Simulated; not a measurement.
Input

```yaml
crystal:
  lattice:
    - [-2.0107897308, 2.4416706047, 1.790255763]
    - [2.4416706047, -2.0107897308, 1.790255763]
    - [4.1585750354, 4.1585750354, -1.0010966534]
  atoms:
    - { symbol: Yb, position: [0.0417154746, 0.9582845254, 0.0] }
    - { symbol: Yb, position: [0.7082845254, 0.2917154746, 0.5] }
hamiltonian:
  xc: pbe
  pseudopotentials:
    kind: paw
    paw:
      Yb: "pseudopotentials/Yb.paw"
basis:
  ecutwfc: 420
  fft_grid_basis: typed
kpoints:
  mp_grid: { grid: [11, 11, 6], shift: [0, 0, 0] }
magnetization:
  spin_polarized: false
scf:
  occupations: { method: fermi_dirac, width: 0.1 }
  lower_state_search: "off"
output:
  stress: true
```

Terminal output

```
Warning: 4 symmetry operations that the atoms keep within the bar at which the run's group was sought (crystal.symmetry.tolerance 1.0e-5, or twice it) were not taken beside the 4 unitary ones that the detection took (of a slab, those that keep its plane). If the more symmetric cell is meant, write the vectors of crystal.lattice to more decimals, or, with the positions in fractional coordinates, give it by lengths and angles (which lays the cell in the standard orientation, to which the deck's other Cartesian keys then refer), with the lengths that are meant to be equal typed equal, the angles likewise, and each angle that the symmetry fixes typed at its exact value (of a frozen-density pass: in the run whose state it reads). The detection then takes those 4 too, where the atoms keep them as a group. The lattice (crystal.lattice as typed, or as saved on a frozen-density pass laid at its state's geometry) misses each of them by more than the tolerance, the farthest off changing a squared length by the fraction 6.8e-5. The run does not impose them: its cell is that one, or, where this deck is also told that its lattice was moved onto its group, that cell laid onto the operations that were taken. If the cell is strained on purpose, what lies past the tolerance is rightly left out.
band count auto-derived: 30 (N_el = 48.0; filled up to band 24; 29 by the electrons, moments and atoms)
Engine: dft, x86_64-unknown-linux-gnu
Pseudopotentials: kind: paw
Pseudopotential: Yb, paw, valence charge 24, recommended cutoff 420 eV (normal) 
Functional definition: PBE
  parameter kappa = 0.804
  parameter beta = 0.06672455060314922
  exchange = pbe_x(kappa = kappa, mu = beta*pi^2/3)
  correlation = pbe_c(beta = beta)
Crystal: 2 atoms, lattice volume = 68.217 Å³
Basis set: ecut = 420 eV, 1315 PW (Γ)
Bands: 30, of which v1, the nominal top of the filled ones, is band 24 counted from 1 (23 counted from 0)
Symmetry: 4 space group operations
Space group: C2/c (ITA 15), of the structure as read, at distance tolerance 4.1e-5 Å
k-points: 204 of 726
Non-local potential: Yb, projectors of the file, l = 0: 3, l = 1: 2, l = 2: 2, l = 3: 3
PAW form: soft (Blöchl's): semilocal exchange-correlation on the pseudo side does not see the compensation charge
PAW one-centre angular grid: Yb, 590 points (default); XC on 64 Gauss nodes
Initial density: superposition of atomic densities (neutral atoms: chi_scale 0, normalization atom), corrected by the library's trained network
Initial wavefunctions: pseudopotential atomic-orbital guess
Functional: x = pbe(κ = 0.804, μ = 0.2195149727645171), c = pbe(β = 0.06672455060314922)
SCF iter   1: F=—  HF=-27590.125365 eV  |F-HF|=—  |Δ(HF+E_count)|=         —  Δρ=2.36e-3  dr2=3.64e-3  ethr=1.77e-3  ⟨swp⟩=5.6  Hψ=23914  notcnv=0
SCF iter   2: F=—  HF=-27590.113100 eV  |F-HF|=—  |Δ(HF+E_count)|=   1.23e-2  Δρ=1.68e-3  dr2=2.01e-3  ethr=7.59e-6  ⟨swp⟩=2.9  Hψ=13695  notcnv=0
SCF iter   3: F=—  HF=-27590.111383 eV  |F-HF|=—  |Δ(HF+E_count)|=   1.72e-3  Δρ=5.99e-4  dr2=3.59e-4  ethr=4.20e-6  ⟨swp⟩=1.0  Hψ=6119  notcnv=0
SCF iter   4: F=—  HF=-27590.111110 eV  |F-HF|=—  |Δ(HF+E_count)|=   2.73e-4  Δρ=2.41e-4  dr2=5.68e-5  ethr=7.49e-7  ⟨swp⟩=2.7  Hψ=11040  notcnv=0
SCF iter   5: F=—  HF=-27590.111103 eV  |F-HF|=—  |Δ(HF+E_count)|=   7.05e-6  Δρ=9.73e-5  dr2=5.99e-6  ethr=1.18e-7  ⟨swp⟩=1.8  Hψ=7491  notcnv=0
SCF iter   6: F=—  HF=-27590.111102 eV  |F-HF|=—  |Δ(HF+E_count)|=   1.05e-6  Δρ=2.05e-5  dr2=3.46e-7  ethr=1.25e-8  ⟨swp⟩=2.3  Hψ=10330  notcnv=0
SCF iter   7: F=-27590.111102 eV  HF=-27590.111102 eV  |F-HF|=8.75e-8  |Δ(HF+E_count)|=   1.85e-7  Δρ=1.08e-5  dr2=3.01e-8  ethr=2.08e-10  ⟨swp⟩=6.1  Hψ=31880  notcnv=0
SCF 1 converged in 7 iterations: F = -27590.111102 eV  dr2 = 3.01e-8
SCF converged after 7 iterations
Free energy (F): -27590.111102 eV
Harris-Foulkes:  -27590.111102 eV  (|F-HF|=8.75e-8)
Internal energy: -27589.930495 eV  (E = F + TS)
E sigma→0 (E₀):  -27590.020798 eV
Entropy (-TS):   -0.180607 eV (-90.304 meV/atom)
Fermi energy:    11.297934 eV
--- Per-component energies (eV) ---
  E_band       = 25.746022
  E_kinetic    = 710.676309
  E_local      = -12343.366987  (includes V_loc(G=0)·N_el)
  E_nonlocal   = 1095.059954
  E_hartree    = 5366.193610
  E_xc         = -327.156031
  E_vxc        = -407.385181  (∫ρ·V_xc dr)
  E_paw        = -14704.783570  (= ΣΔE_a)
  E_vpaw       = 238.390143  (= ΣTr[D̂ρ^β])
  E_aug_tail   = 0.000006  (compensation charges beyond the density's cutoff)
  E_ewald      = -7386.553785
  E_smearing   = -0.180607  (= −TS)
  E_closure    = -0.000000  (closes the sum)
  Σ components = -27590.111102   (vs F -27590.111102, Δ=0.00e0)
--- Stress (GPa, compression-positive) ---
        0.783436       0.012096       0.002039
        0.012096       0.783436       0.002039
        0.002039       0.002039       0.809534
  P = ⅓ Tr σ = 0.7921 GPa (7.921 kbar)
```

Command:

```sh
dft run input.yaml --threads 1 --pin off --max-ram 3584MiB --backend cpu --events-out ev --progress --plain --runs-dir out
```

On 1 thread of Intel(R) Xeon(R) Platinum 8259CL CPU @ 2.50GHz (Skylake/Cascade Lake) (shared host) this took about 30 s of wall time and 28 s of CPU time.
